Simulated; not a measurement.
Computed with an electronic-structure code (plane waves, PAW, 420 eV cutoff): PBE, scalar-relativistic, no spin polarisation, Γ-centred 12×12×8 mesh, 0.05 eV Gaussian smearing; PAW files: the program's generated set soft_2.

The calculation on XN, where X is one element, gave:

```
Space group                                           : P6_3/mmc (No. 194)
Conventional cell                                     : a = 3.193 Å, b = 3.193 Å, c = 5.493 Å, α = 90.00°, β = 90.00°, γ = 120.00°
Volume                                                : 12.13 Å³/atom
Band gap                                              : zero (metallic)
Density of states at the Fermi level                  : 0.27 states/(eV·atom)
Bader charges                                         : X 1.81; N -1.81 e
Formation energy from the elements (0 K, uncorrected) : -1.68 eV/atom
Bulk modulus (Birch–Murnaghan)                        : 245 GPa
Pressure derivative B0′                               : 4.2
```

Sites: X on 2c, N on 2a.

Task: Which element is X?
A. Y
B. Nb
C. Mo
D. Zr

Result: D. X is Zr, so the compound is ZrN.

The start was a prototype's sites filled with these elements. The Crystallography Open Database lists the compound in space group Fm-3m (rock salt), so this is a trial structure.

Wall time of the runs with 4 atoms in the input, where recorded: PBE fixed-volume relaxation (7 runs), 5.6 to 11 s each; PBE single point, 20 s. They ran on 2 threads of Arm Neoverse V2. The times give a sense of scale, and aren't a controlled comparison. The hosts were shared, so the times are rough. The program was a development build.
